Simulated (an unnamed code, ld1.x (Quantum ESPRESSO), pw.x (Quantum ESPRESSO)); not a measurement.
scandium (Sc): does the RRKJ potential hold in the solid?

- Element: scandium
- Generator: ld1.x (Quantum ESPRESSO) 7.5
- Type: norm-conserving RRKJ (Kleinman–Bylander form)
- Functional: LDA (PW92)
- Relativity: scalar-relativistic
- Frozen core: [Ar]
- Valence charge: 3
- Reference configuration: 3d1 4s2 4p0
- Partial waves: 4s (bound): rc 3.05 bohr; 3d (bound): rc 1.70 bohr; 4p (bound, empty): rc 3.75 bohr
- Local potential: the p channel
- Core correction: none
- rho0: 0.001

Crystal test: fcc Sc in pw.x 7.5, no spin, 13³ k-points, Fermi–Dirac smearing 0.01 Ry, cutoffs 70/280 Ry. The reference is all-electron LAPW (unnamed code) with the same functional, mesh and smearing; V0 and B0 come from Birch–Murnaghan fits to the pressures at five volumes. Errors are pseudo minus all-electron; Δ is the rms difference of the E(V) curves that follow from these fits, minima aligned, over ±6 % about the mean V0. Mesh and smearing are coarse, so the numbers serve the comparison and aren't converged zero-temperature values; the lattice is a test structure that the element need not adopt.

```
V (Å³/atom)  P all-electron (GPa)  P pseudo (GPa)
     21.427                  3.16            7.52
     21.991                  1.50            5.52
     22.555                  0.00            3.71
     23.119                 -1.35            2.08
     23.683                 -2.57            0.61
```

All-electron: a0 = 4.485 Å (V0 = 22.56 Å³/atom), B0 = 56.8 GPa.

Pseudopotential: mean pressure error (GPa): +3.74. The pressure does not cross zero within the volumes sampled, so no fit is given. The largest radius (3.75 bohr) exceeds half the bond length (3.00 bohr), so the spheres overlap, which is one possible source of error among others. This is a poor potential for the solid. Atomic configuration tests: 1 of 9 tests not solved or not reliable. The logarithmic derivative shows an extra or strongly shifted pseudo pole above the reference energy (s near 0.62 Ry).

Question: At the middle volume, how do free energy and pressure move when the wave cutoff is lowered (ecutrho kept at four times it)?

Answer:

```
cutoff (Ry)  shift of F (meV/atom)  shift of P (GPa)
         32                +1752.4            -28.78
         42                 +333.0            -12.15
         56                   +7.2             -0.70
```

The run at the middle volume (84 k-points, 8 iterations) took about 5.4 s on one core of a shared host (AMD EPYC 9R45 96-Core Processor, 96 threads, 376 GiB, load 51).
